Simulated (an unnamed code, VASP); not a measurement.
# One calculation of TaS2, two programs

The input INCAR:

```
PREC = Accurate
ENCUT = 520
EDIFF = 1E-7
ISMEAR = 0
SIGMA = 0.1
LREAL = F
LASPH = T
NELM = 60
ALGO = Fast
ISIF = 2
LWAVE = F
LCHARG = F
LDIPOL = T
IDIPOL = 3
DIPOL = 0.5 0.5 0.390
GGA = PE
IVDW = 12
NBANDS = 32
```

The input KPOINTS:

```
Automatic mesh
0
Gamma
  12 12 1
```

File POSCAR:

```
TaS2
1.0
    3.3438573964      0.0000000000      0.0000000000
   -1.6719286982      2.8958654519      0.0000000000
    0.0000000000      0.0000000000     23.6691223278
Ta S
2 4
Direct
    0.0000000000      0.0000000000      0.2552811422
    0.0000000000      1.0000000000      0.5246008523
    0.3333333333      0.6666666667      0.3204411663
    0.6666666667      0.3333333333      0.1901211180
    0.3333333333      1.6666666667      0.5897608764
    0.6666666667      1.3333333333      0.4594408282
```

Input for the unnamed code:

```yaml
crystal:
  lattice:
    - [3.3438573964, 0.0, 0.0]
    - [-1.6719286982, 2.8958654519, 0.0]
    - [0.0, 0.0, 23.6691223278]
  atoms:
    - { symbol: Ta, position: [0.0, 0.0, 0.2552811422] }
    - { symbol: S, position: [0.3333333333, 0.6666666667, 0.3204411663] }
    - { symbol: S, position: [0.6666666667, 0.3333333333, 0.190121118] }
    - { symbol: Ta, position: [0.0, 1.0, 0.5246008523] }
    - { symbol: S, position: [0.3333333333, 1.6666666667, 0.5897608764] }
    - { symbol: S, position: [0.6666666667, 1.3333333333, 0.4594408282] }
basis:
  ecutwfc: 420
kpoints:
  mp_grid: { grid: [12, 12, 1] }
hamiltonian:
  xc: pbe
  dispersion: d3bj
scf:
  occupations: { method: gaussian, width: 0.1 }
output:
  forces: true
  eigenvalues: true
efield:
  axis: 3
  dipole_correction: true
  ramp_width: 0.04
```

Alike in both runs: task single point; functional PBE; dispersion D3(BJ); k mesh 12 × 12 × 1; occupations gaussian, width 0.1 eV; no spin polarisation.

```csv
,VASP,unnamed code
version,VASP 6.6.1,unnamed code
potentials or method,"VASP PAW PBE potentials, release 64 (Ta_pv, S)","scalar-relativistic, plane waves, PAW"
plane-wave cutoff (eV),520,420
valence electrons in the cell,46,50
```

The unnamed code gave:

```
gap on the k mesh at the Fermi level (eV)  : none
rms of the force components (eV/Å)         : 0.038
work function, face that differs most (eV) : 5.06
```

**Question.** What did VASP give for the same quantities?

**Answer.** gap on the k mesh at the Fermi level (eV): none; rms of the force components (eV/Å): 0.038; work function, face that differs most (eV): 4.99.

A gap of «none» marks a metal or a gap that the smearing closes. The two sets of potentials don't hold the same shells in valence.

The runs have no spin-orbit coupling, so splittings on Ta are missing.
